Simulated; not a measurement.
A crystal relaxed with r2SCAN has space group Cm (No. 8) and a = 13.814 Å, b = 4.178 Å, c = 7.228 Å, β = 100.1°.

| atom | site | x | y | z |
| --- | --- | --- | --- | --- |
| Xx | 2a | 0.4990 | 0.5000 | 0.9931 |
| Sb | 2a | 0.0010 | 0.5000 | 0.5042 |
| Xx | 2a | 0.2524 | 0.0000 | 0.7573 |
| Sb | 2a | 0.2479 | 0.5000 | 0.2450 |
| Ga | 2a | 0.0544 | 0.5000 | 0.1703 |
| Ga | 2a | 0.0705 | 0.0000 | 0.7025 |
| Ga | 2a | 0.3175 | 0.5000 | 0.9253 |
| Ga | 2a | 0.3073 | 0.0000 | 0.4524 |

With r2SCAN the gap is 0.41 eV and direct, at Γ. The HSE06 gap is direct at Γ: 0.79 eV. PBE gives an indirect gap of 0.007 eV, from Γ–M₂ (0.10 of the way from Γ) to Γ; the least direct gap is 0.010 eV at Γ. (This is within a few times the smearing of 0.02 eV, so the filling near the edges can be smeared.) Least and direct gap differ so little that the kind isn't settled. Meshes: r2SCAN 6×6×4, HSE06 4×4×2, PBE 6×6×4.

**Question.** Which element is Xx?
A. P
B. Bi
C. As
D. N

**Answer.** C. Xx is As: Ga2SbAs, ordered on the zincblende lattice (Cm) with 8 atoms a cell. Around As lie 4 Ga at 2.47–2.50 Å; around Sb lie 4 Ga at 2.62–2.64 Å; around As lie 4 Ga at 2.45–2.50 Å; around Sb lie 4 Ga at 2.62–2.65 Å; around Ga lie 2 As at 2.50 Å and 2 Sb at 2.63–2.64 Å; around Ga lie 2 As at 2.47 Å and 2 Sb at 2.62 Å; around Ga lie 3 As at 2.47–2.50 Å and 1 Sb at 2.65 Å; around Ga lie 1 As at 2.45 Å and 3 Sb at 2.62–2.64 Å.

All values are calculated for a non-magnetic cell, which may be hypothetical.

No spin-orbit coupling is included; it can move band edges with weight on the heavy atoms by tenths of an eV.

Gaps or overlaps of about a tenth of an eV are at the limit of these meshes: between the points read a gap can be smaller or closed.

The meshes of the hybrids are coarse, so their gaps aren't converged to the digits shown.

Wall times with 8 atoms in the input: PBE band structure, 47 s on 2 threads; r2SCAN single point, 54 s on 2 threads; PBE relaxation, 2.3 min on 2 threads; HSE06 single point, 2.8 min on one NVIDIA H100 GPU, with 2 threads; r2SCAN relaxation, 3.8 min on 2 threads. They ran on 2 threads of AMD EPYC 7R13 (Zen 3), plus one NVIDIA H100 GPU for one of the runs. Each time covers all that its run computed. The hosts were shared, so the times are rough. The program was a development build.
